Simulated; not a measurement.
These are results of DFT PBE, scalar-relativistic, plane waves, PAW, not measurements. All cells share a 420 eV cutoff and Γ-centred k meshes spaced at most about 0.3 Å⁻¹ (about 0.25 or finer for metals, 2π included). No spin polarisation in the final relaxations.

These are static total energies at zero pressure. All come from trial cells, and lower structures may exist.

**Question.** Order these relaxed structures of AlNi2 by energy, lowest first, with the energy over the lowest of them.
A.

```xyz
3
Lattice="1.3361 0.7714 5.8015 -1.3361 0.7714 5.8015 0.0000 -1.5428 5.8015" Properties=species:S:1:pos:R:3 pbc="T T T"
Al    0.0000    0.0000    0.0014
Ni    0.0000    0.0000    9.7097
Ni    0.0000    0.0000   13.5052
```

B.

```xyz
3
Lattice="2.6458 0.0000 0.0000 -1.3229 2.2913 0.0000 0.0000 0.0000 6.1718" Properties=species:S:1:pos:R:3 pbc="T T T"
Al    0.0000    0.0000    0.0000
Ni    0.0000    1.5275    4.2730
Ni    0.0000    1.5275    1.8988
```

**Answer.** A (0 meV/atom), B (162 meV/atom). Forms: A 3R molybdenite type, R3m; B P-6m2. Counting all near atoms (those within 1.25 times the shortest distance at each site): A has Al 12, Ni 12; B has Al 12, Ni 10.

Trial moments died out on the coarse mesh in R3m and P-6m2; another magnetic start might hold. Cells relaxed within their symmetry can be saddle points. The R3m cell of AlNi2 came from shaking the P-6m2 one. Some candidate types were left out of the draw beforehand, so a known form may be missing.

Wall-clock times with 3 atoms in the input, where recorded: PBE single point (3 runs), 1.3 to 16 s each; PBE cell relaxation (2 runs), 30 s to 1.8 min each. They ran on one thread of Intel Xeon 6975P-C (Granite Rapids). The times give a sense of scale, and aren't a controlled comparison. The hosts were shared, so the times are rough. The program was a development build.
